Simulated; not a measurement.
All cells below were computed with r2SCAN (plane-wave PAW, no spin polarisation, atoms fixed as given).

Question: Which of them gave these results: gap on the mesh 0.56 eV, pressure 1.5 GPa, largest force 1.22 eV/Å, largest positive Bader charge +0.76 e?
A.
NaZn4As3 (500 eV, 5×5×2 mesh on the cell that ran, as a rule the primitive one, gaussian 0.0461 eV)
```
CELL_PARAMETERS angstrom
2.19967 3.62333 -0.05076
-2.17605 3.60969 0.05402
-0.28315 -2.40606 10.90517
ATOMIC_POSITIONS crystal
Zn 0.49113 0.55453 0.49443
Zn 0.04800 0.09483 0.25392
Zn 0.87907 0.88364 0.70561
Zn 0.26317 0.31910 0.90664
Na 0.64186 0.73431 0.07620
As 0.23731 0.21624 0.67607
As 0.78929 0.80893 0.36742
As 0.95763 0.02922 0.00451
```
B.
CsCd4As3 (500 eV, 4×4×2 mesh on the cell that ran, as a rule the primitive one, fermi-dirac 0.1 eV)
```cif
data_structure
_symmetry_space_group_name_H-M 'P 1'
_symmetry_Int_Tables_number 1
_cell_length_a 4.4846
_cell_length_b 4.4453
_cell_length_c 10.9040
_cell_angle_alpha 89.504
_cell_angle_beta 90.180
_cell_angle_gamma 89.936
_cell_volume 217.37
loop_
_atom_site_label
_atom_site_type_symbol
_atom_site_fract_x
_atom_site_fract_y
_atom_site_fract_z
_atom_site_occupancy
Cs1 Cs 0.03398 0.03578 0.48596 1
Cd1 Cd 0.02970 0.48627 0.16683 1
Cd2 Cd 0.49778 0.94137 0.16288 1
Cd3 Cd 0.99402 0.49700 0.81737 1
Cd4 Cd 0.54118 0.99413 0.83132 1
As1 As 0.48761 0.51433 0.32527 1
As2 As 0.51209 0.52836 0.69280 1
As3 As 0.97225 0.95609 0.00464 1
```
C.
Li4SiGe2 (500 eV, 8×8×8 mesh on the cell that ran, as a rule the primitive one, fermi-dirac 0.1 eV)
Space group R3m:H (No. 160). a = 4.668 Å, b = 4.668 Å, c = 19.171 Å, α = 90.00°, β = 90.00°, γ = 120.00°
```json
{"atom": "Ge", "site": "3a", "symmetry": "3m", "x": "0.3333", "y": "0.6667", "z": "0.2597"}
{"atom": "Ge", "site": "3a", "symmetry": "3m", "x": "0.6667", "y": "0.3333", "z": "0.0669"}
{"atom": "Si", "site": "3a", "symmetry": "3m", "x": "0.6667", "y": "0.3333", "z": "0.2089"}
{"atom": "Li", "site": "3a", "symmetry": "3m", "x": "0.0000", "y": "0.0000", "z": "0.1640"}
{"atom": "Li", "site": "3a", "symmetry": "3m", "x": "0.0000", "y": "0.0000", "z": "0.2994"}
{"atom": "Li", "site": "3a", "symmetry": "3m", "x": "0.0000", "y": "0.0000", "z": "0.0033"}
{"atom": "Li", "site": "3a", "symmetry": "3m", "x": "0.3333", "y": "0.6667", "z": "0.1257"}
```

Answer: B. The others gave NaZn4As3: no gap, -3.8 GPa; Li4SiGe2: no gap, -2.6 GPa.

Origins: NaZn4As3, a cell with a point defect; CsCd4As3, a strained cell with displaced atoms; Li4SiGe2, a known structure type with other elements, at an estimated volume. Caveats for one or more cells: the k mesh is coarse if the cell is a metal.

Run times: 3 timed runs behind this (inputs of 7 to 8 atoms) took 47 to 76 s of wall time each, on 1 to 2 threads (processor not recorded). The program was a development build.
